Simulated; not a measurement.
Input and command of a calculation (plane waves; scalar-relativistic PAW potentials unless the input names others):

```yaml
crystal:
  lattice:
    - [-2.632496931, 2.632496931, 4.9351891872]
    - [2.632496931, -2.632496931, 4.9351891872]
    - [2.632496931, 2.632496931, -4.9351891872]
  atoms:
    - { symbol: Sr, position: [0.75, 0.75, 0.0] }
    - { symbol: Sr, position: [0.25, 0.25, 0.0] }
    - { symbol: Pt, position: [0.1803687961, 0.6803687961, 0.8607375922] }
    - { symbol: Pt, position: [0.6803687961, 0.8196312039, 0.5] }
    - { symbol: Pt, position: [0.8196312039, 0.3196312039, 0.1392624078] }
    - { symbol: Pt, position: [0.3196312039, 0.1803687961, 0.5] }
basis:
  ecutwfc: 420
kpoints:
  mp_grid: { grid: [10, 10, 10] }
hamiltonian:
  xc: pbe
scf:
  occupations: { method: gaussian, width: 0.1 }
  max_iter: 75
output:
  forces: true
  eigenvalues: true
  stress: true
magnetization:
  spin_polarized: true
  initial_magnetization: 15
```

```bash
dft run input.yaml --threads 1 --pin off --max-ram 2560MiB --backend cpu --events-out ev --progress --plain --runs-dir out
```

Abridged log:
```
Warning: where an SCF of this run starts from atoms to list the orders of its open shells, Pt (sites 2, 3, 4, 5, from 0) starts with 1.00 μB on its 5d shell and 1.00 μB on its 6s shell, in the place of the 2.50 μB that the deck gives it: its open shells can hold no more by Hund's first rule. To start from spheres of the given moment, type scf.initial_density.shell_occupations: []
Basis set: ecut = 420 eV, 2697 PW (Γ), exchange–correlation on 90×90×90 points (8 copies of the dense FFT grid, shifted against one another)
Bands: 65, of which v1, the nominal top of the filled ones, is band 46 counted from 1 (45 counted from 0)
Symmetry: 16 space group operations
k-points: 102 of 1000
SCF iter   1: F=—  HF=-57169.370852 eV  |F-HF|=—  |Δ(HF+E_count)|=         —  Δρ=1.23e-1 (↑5.71e-2 ↓1.23e-1) dr2=1.05e2  dr2_m=2.94e0  M=15.000 μB ∫|m|=15.000 μB  β_m=0.30  ethr=3.10e-3  ⟨swp⟩=9.8  Hψ=67859  notcnv=0  defer=118
Mixer restart at iter 1: flushing history
spin=Collinear: Kerker preconditioning applied to the charge; magnetization (m = ρ↑ − ρ↓) channel mixes plain (no charge-response kernel on spin).
SCF iter   2: F=—  HF=-57184.553975 eV  |F-HF|=—  |Δ(HF+E_count)|=         —  Δρ=8.79e-2 (↑8.79e-2 ↓6.71e-2) dr2=1.28e1  dr2_m=6.20e0  M=1.202 μB ∫|m|=1.795 μB  β_m=0.30  ethr=3.10e-3  ⟨swp⟩=3.0  Hψ=27486  notcnv=0  defer=1252
Mixer restart at iter 2: flushing history
SCF iter   3: F=—  HF=-57184.219834 eV  |F-HF|=—  |Δ(HF+E_count)|=   3.34e-1  Δρ=5.89e-2 (↑5.89e-2 ↓4.94e-2) dr2=5.39e0  dr2_m=3.11e0  M=0.834 μB ∫|m|=1.323 μB  β_m=0.62  ethr=3.10e-3  ⟨swp⟩=2.8  Hψ=20320  notcnv=0  defer=1650
SCF iter   4: F=—  HF=-57184.610651 eV  |F-HF|=—  |Δ(HF+E_count)|=   3.91e-1  Δρ=7.08e-3 (↑7.04e-3 ↓7.08e-3) dr2=1.92e-1  dr2_m=1.99e-2  M=0.092 μB ∫|m|=0.307 μB  β_m=0.81  ethr=3.10e-3  ⟨swp⟩=3.0  Hψ=21428  notcnv=0  defer=1655
SCF iter   5: F=—  HF=-57184.776303 eV  |F-HF|=—  |Δ(HF+E_count)|=   1.66e-1  Δρ=1.98e-3 (↑1.98e-3 ↓1.57e-3) dr2=1.86e-2  dr2_m=1.17e-3  M=0.012 μB ∫|m|=0.083 μB  β_m=0.90  ethr=2.09e-4  ⟨swp⟩=2.3  Hψ=24825  notcnv=0  defer=1654
SCF iter   6: F=—  HF=-57184.782688 eV  |F-HF|=—  |Δ(HF+E_count)|=   6.38e-3  Δρ=9.39e-4 (↑9.39e-4 ↓6.18e-4) dr2=8.56e-3  dr2_m=8.38e-5  M=0.003 μB ∫|m|=0.023 μB  β_m=0.95  ethr=2.02e-5  ⟨swp⟩=1.5  Hψ=14971  notcnv=0  defer=1654
SCF iter   7: F=—  HF=-57184.782258 eV  |F-HF|=—  |Δ(HF+E_count)|=   4.30e-4  Δρ=3.92e-4 (↑3.92e-4 ↓3.42e-4) dr2=1.33e-3  dr2_m=7.66e-6  M= 0.000 μB ∫|m|=0.003 μB  β_m=0.98  ethr=9.30e-6  ⟨swp⟩=2.0  Hψ=17140  notcnv=0  defer=1654
SCF iter   8: F=—  HF=-57184.782513 eV  |F-HF|=—  |Δ(HF+E_count)|=   2.55e-4  Δρ=9.34e-5 (↑9.34e-5 ↓9.06e-5) dr2=6.31e-5  dr2_m=3.18e-7  M= 0.000 μB ∫|m|=0.001 μB  β_m=0.99  ethr=1.44e-6  ⟨swp⟩=2.1  Hψ=18097  notcnv=0  defer=1654
SCF iter   9: F=—  HF=-57184.782533 eV  |F-HF|=—  |Δ(HF+E_count)|=   2.05e-5  Δρ=2.63e-5 (↑2.63e-5 ↓2.01e-5) dr2=2.74e-6  dr2_m=9.69e-8  M= 0.000 μB ∫|m|=0.001 μB  β_m=0.99  ethr=6.85e-8  ⟨swp⟩=2.0  Hψ=18420  notcnv=0  defer=1654
SCF iter  10: F=—  HF=-57184.782536 eV  |F-HF|=—  |Δ(HF+E_count)|=   2.11e-6  Δρ=1.05e-5 (↑1.05e-5 ↓9.28e-6) dr2=5.94e-7  dr2_m=1.37e-9  M=0.000 μB ∫|m|=0.000 μB  β_m=1.00  ethr=2.98e-9  ⟨swp⟩=2.1  Hψ=19076  notcnv=0  defer=1654
SCF iter  11: F=—  HF=-57184.782536 eV  |F-HF|=—  |Δ(HF+E_count)|=   2.06e-7  Δρ=1.58e-6 (↑1.41e-6 ↓1.58e-6) dr2=1.10e-8  dr2_m=7.21e-11  M=0.000 μB ∫|m|=0.000 μB  β_m=1.00  ethr=6.46e-10  ⟨swp⟩=2.0  Hψ=17768  notcnv=0  defer=1654
SCF iter  12: F=-57184.782536 eV  HF=-57184.782536 eV  |F-HF|=6.84e-10  |Δ(HF+E_count)|=   1.04e-8  Δρ=4.10e-7 (↑4.10e-7 ↓3.74e-7) dr2=7.93e-10  dr2_m=3.63e-11  M=0.000 μB ∫|m|=0.000 μB  ethr=1.20e-11  ⟨swp⟩=10.5  Hψ=57658  notcnv=0
SCF 1 converged in 12 iterations: F = -57184.782536 eV  dr2 = 7.93e-10
WARN: the starting moments were not kept: the SCF closed with an absolute magnetisation of 1.6e-5 μB, where they sum to 15 μB in size (6 sites). That is at most 0.1 of that sum. Measured as dr2_m measures the in/out step, that magnetisation stands 1.0e-11 eV from none, at or under the dr2_threshold of 1.0e-7 eV: it is no larger than a step whose dr2_m would equal this threshold. The system may hold no moment; this SCF shows only that its start led to no more than that. To try another start: raise the starting moments (crystal.atoms[].spin, magnetization.per_species, magnetization.initial_magne ...
SCF converged after 12 iterations
Magnetization: 0.0000 μB (46.0000 up, 46.0000 down)
Absolute magnetization: 0.0000 μB (∫|ρ↑−ρ↓|, with the PAW one-centre terms)
Spin contamination: 0.0000 ħ² per cell (⟨S²⟩ above its minimum at these occupations)
Per-site moments (μB) at R_I (Å): [(7.01419251e-7, 1.29283355), (7.01419251e-7, 1.29283355), (-1.79108363e-6, 1.10797056), (-1.79108363e-6, 1.10797056), (-1.79108363e-6, 1.10797056), (-1.79108363e-6, 1.10797056)]
Free energy (F): -57184.782536 eV
Harris-Foulkes:  -57184.782536 eV  (|F-HF|=6.84e-10)
Internal energy: -57184.776323 eV  (E = F + TS)
E sigma→0 (E₀):  -57184.779429 eV
Entropy (-TS):   -0.006213 eV (-1.035 meV/atom)
Fermi energy:    14.145776 eV
--- Forces (eV/Å), atoms counted from 1 ---
  atom   1  Sr     0.00000000     0.00000000     0.00000000
  atom   2  Sr     0.00000000     0.00000000     0.00000000
  atom   3  Pt    -0.00107432    -0.00107432     0.00000000
  atom   4  Pt     0.00107432    -0.00107432     0.00000000
  atom   5  Pt     0.00107432     0.00107432     0.00000000
  atom   6  Pt    -0.00107432     0.00107432     0.00000000
--- Stress (GPa, compression-positive) ---
        0.007070       0.000000       0.000000
        0.000000       0.007070       0.000000
        0.000000       0.000000      -0.009221
  P = ⅓ Tr σ = 0.0016 GPa (0.016 kbar)
```

Apart from outputs, empty bands and the relaxation, which only the reference makes, the input differs from a reference run on usual settings in magnetization: not typed → {"spin_polarized": true, "initial_magnetization": 15}; scf.max_iter: not typed → 75. The reference, at the same geometry, ended its own course with pressure 0.00 GPa, largest force 0.002 eV/Å, no gap on the mesh. This run converged in 12 SCF iterations with an energy at zero smearing within 0.01 meV/atom of the reference's, pressure 0.00 GPa, largest force 0.002 eV/Å, no gap on the mesh.

Time: 110 s on 1 thread of Arm Neoverse V2, with other jobs on the host, peak memory 1.3 GiB.